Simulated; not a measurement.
This is a relaxation of cell and atoms with the program on an ordered 8-atom cell of B4SbAs3 on the zincblende lattice (Amm2); the level of theory is PBE. It starts from a guessed cell.

```yaml
crystal:
  lattice:
    - [3.3808265678, 0.0, 0.0]
    - [0.0, 3.3808265678, 4.7812107842]
    - [0.0, -3.3808265678, 4.7812107842]
  atoms:
    - { symbol: As, position: [0.0, 0.0, 0.0] }
    - { symbol: As, position: [0.5, 0.0, 0.5] }
    - { symbol: As, position: [0.5, 0.5, 0.0] }
    - { symbol: Sb, position: [0.0, 0.5, 0.5] }
    - { symbol: B, position: [0.5, 0.875, 0.875] }
    - { symbol: B, position: [0.0, 0.875, 0.375] }
    - { symbol: B, position: [0.0, 0.375, 0.875] }
    - { symbol: B, position: [0.5, 0.375, 0.375] }
kpoints:
  mp_grid: { grid: [8, 4, 4] }
hamiltonian:
  xc: pbe
scf:
  occupations: { method: fermi_dirac, width: 0.02 }
relax:
  f_tol: 0.005
  cell: {}
output:
  write_density: true
  write_potential: true
  elf: true
  volumetric_format: npy
```

The trajectory has 9 recorded frames, each with positions in Å and forces in eV/Å. The last, and any step after a large change of cell, is solved on a basis re-selected at its cell; pressure is positive in compression.

Step 1: energy 0.0 meV/atom from step 1, largest force component 2.711 eV/Å, pressure +15.16 GPa
```xyz
8
Lattice="3.3808 0.0000 0.0000 0.0000 3.3808 4.7812 0.0000 -3.3808 4.7812" Properties=species:S:1:pos:R:3:forces:R:3 pbc="T T T"
As    0.0000    0.0000    0.0000    0.0000    0.0000    0.2417
As    1.6904   -1.6904    2.3906    0.0000    0.3333    0.0167
As    1.6904    1.6904    2.3906    0.0000   -0.3333    0.0167
Sb    0.0000    0.0000    4.7812    0.0000    0.0000   -0.2856
B     1.6904    0.0000    8.3671    0.0000    0.0000   -0.0173
B     0.0000    1.6904    5.9765    0.0000    1.9278    1.3692
B     0.0000   -1.6904    5.9765    0.0000   -1.9278    1.3692
B     1.6904    0.0000    3.5859    0.0000    0.0000   -2.7105
```

Step 2: energy -92.8 meV/atom from step 1, largest force component 0.561 eV/Å, pressure +1.24 GPa
```xyz
8
Lattice="3.4807 0.0000 0.0000 0.0000 3.4760 4.9023 0.0000 -3.4760 4.9023" Properties=species:S:1:pos:R:3:forces:R:3 pbc="T T T"
As    0.0000    0.0000   -0.0043    0.0000    0.0000    0.4229
As    1.7403   -1.7457    2.4512    0.0000    0.5614   -0.0151
As    1.7403    1.7457    2.4512    0.0000   -0.5614   -0.0151
Sb    0.0000    0.0000    4.9036    0.0000    0.0000   -0.1650
B     1.7403    0.0000    8.5821    0.0000    0.0000    0.0313
B     0.0000    1.8196    6.1851    0.0000   -0.2240   -0.1969
B     0.0000   -1.8196    6.1851    0.0000    0.2240   -0.1969
B     1.7403    0.0000    3.5617    0.0000    0.0000    0.1349
```

Step 3: energy -95.8 meV/atom from step 1, largest force component 0.178 eV/Å, pressure -0.23 GPa
```xyz
8
Lattice="3.4760 0.0000 0.0000 0.0000 3.4892 4.9576 0.0000 -3.4892 4.9576" Properties=species:S:1:pos:R:3:forces:R:3 pbc="T T T"
As    0.0000    0.0000    0.0261    0.0000    0.0000   -0.1780
As    1.7380   -1.7243    2.4788    0.0000   -0.1394   -0.0382
As    1.7380    1.7243    2.4788    0.0000    0.1394   -0.0382
Sb    0.0000    0.0000    4.9442    0.0000    0.0000    0.1298
B     1.7380    0.0000    8.6784    0.0000    0.0000    0.1437
B     0.0000    1.8089    6.2444    0.0000    0.0754    0.0091
B     0.0000   -1.8089    6.2444    0.0000   -0.0754    0.0091
B     1.7380    0.0000    3.6078    0.0000    0.0000   -0.0373
```

Step 4: energy -96.4 meV/atom from step 1, largest force component 0.024 eV/Å, pressure -0.01 GPa
```xyz
8
Lattice="3.4880 0.0000 0.0000 0.0000 3.4889 4.9306 0.0000 -3.4889 4.9306" Properties=species:S:1:pos:R:3:forces:R:3 pbc="T T T"
As    0.0000    0.0000    0.0164    0.0000    0.0000   -0.0206
As    1.7440   -1.7281    2.4633    0.0000   -0.0097    0.0116
As    1.7440    1.7281    2.4633    0.0000    0.0097    0.0116
Sb    0.0000    0.0000    4.9230    0.0000    0.0000    0.0226
B     1.7440    0.0000    8.6349    0.0000    0.0000    0.0245
B     0.0000    1.8143    6.2114    0.0000    0.0115   -0.0156
B     0.0000   -1.8143    6.2114    0.0000   -0.0115   -0.0156
B     1.7440    0.0000    3.5905    0.0000    0.0000   -0.0184
```

Step 5: energy -96.4 meV/atom from step 1, largest force component 0.017 eV/Å, pressure -0.01 GPa
```xyz
8
Lattice="3.4843 0.0000 0.0000 0.0000 3.4874 4.9374 0.0000 -3.4874 4.9374" Properties=species:S:1:pos:R:3:forces:R:3 pbc="T T T"
As    0.0000    0.0000    0.0156    0.0000    0.0000    0.0075
As    1.7422   -1.7280    2.4672    0.0000    0.0024   -0.0016
As    1.7422    1.7280    2.4672    0.0000   -0.0024   -0.0016
Sb    0.0000    0.0000    4.9302    0.0000    0.0000    0.0070
B     1.7422    0.0000    8.6494    0.0000    0.0000   -0.0171
B     0.0000    1.8145    6.2187    0.0000   -0.0067    0.0049
B     0.0000   -1.8145    6.2187    0.0000    0.0067    0.0049
B     1.7422    0.0000    3.5943    0.0000    0.0000   -0.0041
```

Step 6: energy -96.4 meV/atom from step 1, largest force component 0.002 eV/Å, pressure 0.00 GPa
```xyz
8
Lattice="3.4845 0.0000 0.0000 0.0000 3.4880 4.9359 0.0000 -3.4880 4.9359" Properties=species:S:1:pos:R:3:forces:R:3 pbc="T T T"
As    0.0000    0.0000    0.0157    0.0000    0.0000   -0.0015
As    1.7423   -1.7280    2.4664    0.0000    0.0011    0.0013
As    1.7423    1.7280    2.4664    0.0000   -0.0011    0.0013
Sb    0.0000    0.0000    4.9294    0.0000    0.0000   -0.0002
B     1.7423    0.0000    8.6455    0.0000    0.0000    0.0010
B     0.0000    1.8146    6.2173    0.0000    0.0002   -0.0004
B     0.0000   -1.8146    6.2172    0.0000   -0.0002   -0.0004
B     1.7423    0.0000    3.5935    0.0000    0.0000   -0.0011
```

Step 7: energy -97.6 meV/atom from step 1, largest force component 0.002 eV/Å, pressure +0.08 GPa
```xyz
8
Lattice="3.4845 0.0000 0.0000 0.0000 3.4880 4.9359 0.0000 -3.4880 4.9359" Properties=species:S:1:pos:R:3:forces:R:3 pbc="T T T"
As    0.0000    0.0000    0.0157    0.0000    0.0000   -0.0015
As    1.7423   -1.7280    2.4664    0.0000    0.0010    0.0013
As    1.7423    1.7280    2.4664    0.0000   -0.0010    0.0013
Sb    0.0000    0.0000    4.9294    0.0000    0.0000   -0.0001
B     1.7423    0.0000    8.6455    0.0000    0.0000    0.0010
B     0.0000    1.8146    6.2173    0.0000    0.0008   -0.0001
B     0.0000   -1.8146    6.2172    0.0000   -0.0008   -0.0001
B     1.7423    0.0000    3.5935    0.0000    0.0000   -0.0018
```

Step 8: energy -97.6 meV/atom from step 1, largest force component 0.001 eV/Å, pressure 0.00 GPa
```xyz
8
Lattice="3.4853 0.0000 0.0000 0.0000 3.4886 4.9371 0.0000 -3.4886 4.9371" Properties=species:S:1:pos:R:3:forces:R:3 pbc="T T T"
As    0.0000    0.0000    0.0156    0.0000    0.0000   -0.0001
As    1.7427   -1.7282    2.4670    0.0000   -0.0002   -0.0004
As    1.7427    1.7282    2.4670    0.0000    0.0002   -0.0004
Sb    0.0000    0.0000    4.9305    0.0000    0.0000    0.0007
B     1.7427    0.0000    8.6475    0.0000    0.0000    0.0003
B     0.0000    1.8150    6.2187    0.0000   -0.0009   -0.0008
B     0.0000   -1.8150    6.2187    0.0000    0.0009   -0.0008
B     1.7427    0.0000    3.5943    0.0000    0.0000    0.0015
```

Step 9: energy -97.6 meV/atom from step 1, largest force component 0.001 eV/Å, pressure 0.00 GPa
```xyz
8
Lattice="3.4853 0.0000 0.0000 0.0000 3.4886 4.9371 0.0000 -3.4886 4.9371" Properties=species:S:1:pos:R:3:forces:R:3 pbc="T T T"
As    0.0000    0.0000    0.0156    0.0000    0.0000   -0.0001
As    1.7427   -1.7282    2.4670    0.0000   -0.0002   -0.0004
As    1.7427    1.7282    2.4670    0.0000    0.0002   -0.0004
Sb    0.0000    0.0000    4.9305    0.0000    0.0000    0.0008
B     1.7427    0.0000    8.6475    0.0000    0.0000    0.0003
B     0.0000    1.8150    6.2187    0.0000   -0.0009   -0.0008
B     0.0000   -1.8150    6.2187    0.0000    0.0009   -0.0008
B     1.7427    0.0000    3.5943    0.0000    0.0000    0.0015
```

In 7 steps the volume changed by +9.8 %; between the first SCF and the last, each on a basis chosen for its cell, the energy fell by 97.6 meV an atom. Final cell: the symmetry is Amm2 (No. 38, orthorhombic); conventional cell a = 3.485 Å, b = 6.977 Å, c = 9.874 Å, 15.01 Å³ an atom. As has 4 B at 2.10–2.14 Å; As has 4 B at 2.06–2.16 Å; Sb has 4 B at 2.20–2.23 Å; B has 4 As at 2.14–2.16 Å; B has 3 As at 2.10–2.11 Å and 1 Sb at 2.23 Å; B has 2 As at 2.06 Å and 2 Sb at 2.20 Å.

Run as `dft run input.yaml --threads 4 --pin off --max-ram 6451MiB --backend cpu --events-out ev --progress --plain --runs-dir out`.

Q: It ran on 4 threads of AMD EPYC (Zen 3) (shared host), load about 0.9 per core. About how long did it take, and how much host memory at the peak?

A: About 51 s, with a peak of 0.56 GiB.

Note: simulated data, non-magnetic, for a generated structure that need not be the stable one.
